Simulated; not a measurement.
Theory: DFT PBE, scalar-relativistic, plane waves, PAW. Settings: cutoff 420 eV, Γ-centred meshes spaced at most about 0.3 Å⁻¹, and about 0.25 Å⁻¹ or finer for metals (2π included), Gaussian smearing. Spin is collinear in cells that carry moments; the others ran without spin or lost their moments.

All energies are static (0 K, no zero-point motion).

Question: Which of these relaxed structures of H₄RuCl is the lowest in energy?
1.
(parallel moments up to 0.5 μB)
```
H Ru Cl
1.0
     4.23669    0.00000    0.00000
     0.00000    4.23669    0.00000
     0.00000    0.00000    4.23669
H Ru Cl
4 1 1
Direct
  0.21728 0.21728 0.21728
  0.21728 0.78272 0.78272
  0.78272 0.78272 0.21728
  0.78272 0.21728 0.78272
  0.00000 0.00000 0.00000
  0.50000 0.50000 0.50000
```

2.
(no moments)
```
H Ru Cl
1.0
     0.00000    2.85143    2.85143
     2.85143    0.00000    2.85143
     2.85143    2.85143    0.00000
H Ru Cl
4 1 1
Cartesian
  3.7720 1.9308 3.7720
  3.7720 3.7720 1.9308
  1.9308 3.7720 3.7720
  1.9308 1.9308 1.9308
  0.0000 0.0000 0.0000
  4.2772 4.2772 4.2772
```

3.
(no moments)
```
H Ru Cl
1.0
     3.09754    0.00000    0.00000
    -1.54877    2.68255    0.00000
     0.00000    0.00000    5.50037
H Ru Cl
4 1 1
Direct
  0.33333 0.66667 0.84753
  0.33333 0.66667 0.15247
  0.66667 0.33333 0.84753
  0.66667 0.33333 0.15247
  0.00000 0.00000 0.00000
  0.00000 0.00000 0.50000
```

4.
(parallel moments up to 1.0 μB)
```
H Ru Cl
1.0
     3.58181    0.00000    0.00000
     0.00000    3.58181    0.00000
     0.00000    0.00000    4.47371
H Ru Cl
4 1 1
Direct
  0.50000 0.00000 0.00000
  0.00000 0.50000 0.00000
  0.00000 0.00000 0.40638
  0.00000 0.00000 0.59362
  0.00000 0.00000 0.00000
  0.50000 0.50000 0.50000
```

Answer: 3. The next of these, cell 1, lies 138 meV/atom higher. Forms: cell 3 P6/mmm; cell 1 P-43m; cell 4 P4/mmm; cell 2 F-43m. Cell 4 holds H–H pairs (shortest 0.84 Å) (bonds between like non-metal atoms; other contacts aren't counted). All come from invented guesses. The lowest form computed isn't among them: it has space group P4/mmm (No. 123), 11.3 Å³/atom and lies 260 meV/atom below the best shown. Even the lowest of the cells shown lies +0.47 eV/atom against the elements.

No dispersion correction is applied, so the spacing and binding between layers, chains or molecules are poorly described (P-43m), and this can change margins and order among such cells. With hydrogen, zero-point motion can shift such differences by 10 meV/atom or more. The magnetic state reached may not be the lowest. Cells relaxed within their symmetry can be saddle points. Some types were kept out of the candidates beforehand, so the set may lack a known form.
